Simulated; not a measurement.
# LaIr2Si2 (ThCr2Si2 type): zero-pressure volume and bulk modulus with LDA

The task here is to estimate one member of a computed series from the others.

Computed with an electronic-structure code (DFT LDA, scalar-relativistic, plane waves, PAW, unless a step's input says otherwise).

1 further run of the same task is left out (set aside as unsound or not needed).

## Starting point

Symmetry: I4/mmm, No. 139, tetragonal system. Conventional cell: a = 4.101 Å, b = 4.101 Å, c = 10.211 Å, α = 90.00°, β = 90.00°, γ = 90.00°. La (site symmetry 4/mmm) has 8 Si at 3.17 Å and 8 Ir at 3.27 Å as nearest neighbours. Ir (site symmetry -4m2) is surrounded by 4 Si at 2.41 Å. Around Si (site symmetry 4mm) lie 4 Ir at 2.41 Å and 1 Si at 2.56 Å and 4 La at 3.17 Å.

Coordinates:

```cif
data_structure
_symmetry_space_group_name_H-M 'I4/mmm'
_symmetry_Int_Tables_number 139
_cell_length_a 4.1014
_cell_length_b 4.1014
_cell_length_c 10.2108
_cell_angle_alpha 90.000
_cell_angle_beta 90.000
_cell_angle_gamma 90.000
_cell_volume 171.76
loop_
_atom_site_label
_atom_site_type_symbol
_atom_site_symmetry_multiplicity
_atom_site_Wyckoff_symbol
_atom_site_fract_x
_atom_site_fract_y
_atom_site_fract_z
_atom_site_occupancy
La1 La 2 a 0.00000 0.00000 0.00000 1
Ir1 Ir 4 d 0.00000 0.50000 0.25000 1
Si1 Si 4 e 0.00000 0.00000 0.37457 1
```

At PBE, an earlier run found 5.60 GPa for this cell of 17.176 Å³/atom (8×8×8 mesh), metallic. The cell is compressed at this level.

Set-up of the first run:

The input, input.yaml:

```yaml
crystal:
  lattice:
    - [-2.0507222175, 2.0507222175, 5.1054145711]
    - [2.0507222175, -2.0507222175, 5.1054145711]
    - [2.0507222175, 2.0507222175, -5.1054145711]
  atoms:
    - { symbol: La, position: [0.0, 0.0, 0.0] }
    - { symbol: Ir, position: [0.75, 0.25, 0.5] }
    - { symbol: Ir, position: [0.25, 0.75, 0.5] }
    - { symbol: Si, position: [0.3745697775, 0.3745697775, 0.0] }
    - { symbol: Si, position: [0.6254302225, 0.6254302225, 0.0] }
basis:
  ecutwfc: 420
  ecutrho_ratio: 4
kpoints:
  mp_grid: { grid: [8, 8, 8] }
hamiltonian:
  xc: lda
scf:
  occupations: { method: gaussian, width: 0.05 }
output:
  forces: true
  stress: true
  eigenvalues: true
relax:
  f_tol: 0.02
  max_steps: 40
  cell: { stress_tol: 0.2, fix: [volume] }
```

Started as:

```bash
$ dft run input.yaml --threads 8 --pin off --max-ram 12288MiB --backend cpu --events-out ev --progress --plain --runs-dir out
```

Steps of the session up to this table: At the given cell; Stepping to 16.941 Å³/atom; Volume × 0.98 of the new zero; Volume × 1.02 of the new zero; Volume × 0.96 of the new zero; Volume × 1.04 of the new zero.

One table of the session follows, with a row left open; its other results are not shown here.

It belongs to the step «Energy and pressure against volume». 

```
volume (Å³/atom)  energy (meV/atom)  pressure (GPa)
          16.263              15.79            7.70
          16.602                  ?               ?
          16.941               0.00            0.10
          17.279               3.10           -2.97
          17.618              12.24           -5.63
```

Q: Estimate the row for volume (Å³/atom) = 16.602 from the others.

Worked estimate for «energy (meV/atom)». A straight line through the neighbours (16.263, 15.79) and (16.941, 0.00) gives 15.79 + (0.00 − 15.79) × (16.602 − 16.263) / (16.941 − 16.263) = 7.89; a parabola fitted to 3 rows on both sides gives 4.22.

The run gave: energy (meV/atom): 3.87; pressure (GPa): 3.64. In «energy (meV/atom)» the line misses by +4.02 and the parabola by +0.35.

Wall-clock times with 5 atoms in the input, where recorded: LDA fixed-volume relaxation (6 runs), 6.4 to 7.5 s each; PBE fixed-volume relaxation, 9.2 s. They ran on 8 threads of Arm Neoverse V1. This isn't a like-for-like benchmark. The hosts were shared, so the times are rough. The program was a development build.
